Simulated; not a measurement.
5 guesses for Al3Si2B and where they end

The calculation used DFT PBE, scalar-relativistic, plane waves, PAW. All cells share a 420 eV cutoff and Γ-centred k meshes spaced at most about 0.3 Å⁻¹ (about 0.25 or finer for metals, 2π included). No spin polarisation in the final relaxations.

Each guess was relaxed in cell and atoms at zero pressure, within the symmetry of its start. All energies are static (0 K, no zero-point motion). Coordination counts B or Si atoms around Al (for each partner element, those within 1.25 times its shortest distance or 1.15 times the sum of covalent radii, where it is the nearest in units of that sum or under 1.3; a plus sign parts groups by distance over the sum of covalent radii; the shortest distance is added where it exceeds 1.18 times the sum of covalent radii; a slash parts the counts of unlike sites).

```
guess      made from  start group  V start (Å³/atom)  end group  V end (Å³/atom)  coordination at the end  gap on mesh (eV)  E over the lowest end (meV/atom)
    1    random cell         Fmmm               15.8          ?                ?                        ?                 ?                                 ?
    2    random cell        P-3m1               16.7     P6/mmm             17.4                     Al 4                 0                               583
    3  Sc2AlCo3 type         R-3m               14.4       R-3m             15.1                   Al 4+4                 0                                 0
    4   Ba2H3Br type        P-3m1               13.9      P-3m1             14.5                 Al 6+2/8                 0                               100
    5    random cell       P6/mmm               14.7     P6/mmm             15.6        Al 2/2 from 2.6 Å                 0                               250
```

Guess 1 as it starts:

```
Al Si B
1.0
     0.00000    3.91705    3.96897
     3.04959    0.00000    3.96897
     3.04959    3.91705    0.00000
Al Si B
3 2 1
Direct
  0.18667 0.18667 0.81333
  0.81333 0.81333 0.18667
  0.50000 0.50000 0.50000
  0.23098 0.76902 0.76902
  0.76902 0.23098 0.23098
  0.00000 0.00000 0.00000
```

**Question.** Fill in the missing row: what does this guess relax into, and where does it rank?

**Answer.** It ends in space group Fmmm (No. 69), with a = 4.742 Å, b = 9.227 Å, c = 10.332 Å, 18.8 Å³/atom and no gap. It lies 31 meV/atom over the lowest end, above guess 3 and below guess 4. Counting B or Si atoms around Al, this end has Al 1+2/4+4 and the lowest (guess 3) has Al 4+4. This end holds Si–Si chains (shortest 2.47 Å); the lowest (guess 3) holds Si–Si pairs (shortest 2.22 Å).

```
CELL_PARAMETERS angstrom
0.00000 4.61368 5.16577
2.37111 0.00000 5.16577
2.37111 4.61368 0.00000
ATOMIC_POSITIONS crystal
Al 0.20335 0.20335 0.79665
Al 0.79665 0.79665 0.20335
Al 0.50000 0.50000 0.50000
Si 0.78815 0.21185 0.78815
Si 0.21185 0.78815 0.21185
B 0.00000 0.00000 0.00000
```

The zero of energy is the elements' standard structures at the same level; no fitted shifts are applied.

**Question.** Is the lowest end bound against the elements?

**Answer.** No: its formation energy is +0.41 eV/atom. The separate elements lie lower, so it is unstable against them.

Cells relaxed within their symmetry can be saddle points. A lower structure may well exist outside this small set. Some candidate types were left out of the draw beforehand, so a known form may be missing.

Time and hardware: 5 of the runs behind this (PBE cell relaxation; inputs of 6 atoms) needed 30 s to 3.5 min of wall time each (median 73 s), on one thread of Arm Neoverse V2. Launch command: `dft run input.yaml --threads 1 --pin off --max-ram 2560MiB --backend cpu --events-out ev --progress --plain --runs-dir out`. The hosts were shared with other jobs. The program was a development build.
